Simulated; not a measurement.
An ordered 4-atom cell of BeCdO2 on the zincblende lattice (P-4m2), relaxed with r2SCAN: 12 runs, each a construction of maximally localised Wannier functions. Space group P-4m2 (No. 115), tetragonal; a = 2.983 Å, c = 4.816 Å in the conventional setting, 10.71 Å³ an atom. Be is surrounded by 4 O at 1.71 Å; O is surrounded by 2 Be at 1.71 Å and 2 Cd at 2.17 Å; Cd is surrounded by 4 O at 2.17 Å. Spin-unpolarised throughout. Whether this structure exists isn't addressed.

```xyz
4
Lattice="2.9825 0.0000 0.0000 0.0000 2.9825 0.0000 0.0000 0.0000 4.8164" Properties=species:S:1:pos:R:3 pbc="T T T"
Be    0.0000    0.0000    0.0000
O     0.0000    1.4913    0.8334
Cd    1.4913    1.4913    2.4082
O     1.4913    0.0000    3.9830
```

Windows count from the top of the filled bands; a dash means that no such window was set (without an outer window there is no disentanglement). Rows marked drawn have settings drawn at random (some not listed).

```csv
functional,SCF mesh,trial orbitals,functions,mesh,window (eV),frozen (eV),settings,Ω total (Å²),Ω invariant (Å²),largest spread (Å²),least projectability,"interpolation miss of the model's filled bands (eV, to the nearest computed level)"
PBE,6×6×4,"O s, O p",8,6×6×4,–,–,chosen,9.70,8.98,1.37,0.67,0.087
PBE,6×6×4,"O s, O p",8,4×4×2,–,–,chosen,8.75,8.00,1.23,0.67,0.222
PBE,6×6×4,"O s, O p",8,8×8×6,–,–,chosen,10.01,9.30,1.42,0.67,0.050
PBE,6×6×4,O p,6,6×6×4,–,–,chosen,9.50,9.31,1.72,0.66,0.087
PBE,6×6×4,"Cd d, O p",11,6×6×4,–,–,chosen,9.19,8.93,1.09,0.71,0.085
PBE,6×6×4,Cd d,5,6×6×4,–,–,chosen,5.97,5.80,1.35,0.73,0.017
r2SCAN,6×6×4,"O s, O p",8,6×6×4,–,–,chosen,9.20,8.50,1.29,0.71,0.067
r2SCAN,6×6×4,"Cd d, O p",11,6×6×4,–,–,chosen,8.91,8.68,1.05,0.74,0.064
HSE06,6×6×4,"O s, O p",8,6×6×4,–,–,chosen,8.74,8.08,1.21,0.73,–
HSE06,6×6×4,O p,6,6×6×4,–,–,chosen,8.57,8.44,1.54,0.72,–
PBE,6×6×4,"Cd d, O p (loose tolerance)",11,6×6×4,–,–,drawn,9.19,8.93,1.09,0.71,0.085
PBE,6×6×4,Cd d (loose tolerance),5,6×6×4,–,–,drawn,5.97,5.80,1.35,0.73,0.017
```

A dash in the last column means that the miss wasn't evaluated.

For O s, O p with PBE the spread goes 8.75 Å² (4×4×2), 9.70 Å² (6×6×4), 10.01 Å² (8×8×6): finite differences on a coarse mesh understate it.

The runs are scalar-relativistic, without spin-orbit coupling.

Timing: 12 timed runs behind this (inputs of 4 atoms) took 2.3 s to 1.9 min of wall time each (median 3 s), on 4 threads of Arm Neoverse V1. Launch command: `dft run input.yaml --threads 4 --pin off --max-ram 3686MiB --backend cpu --events-out ev --progress --plain --runs-dir out`. The hosts were shared with other jobs. The program was a development build.
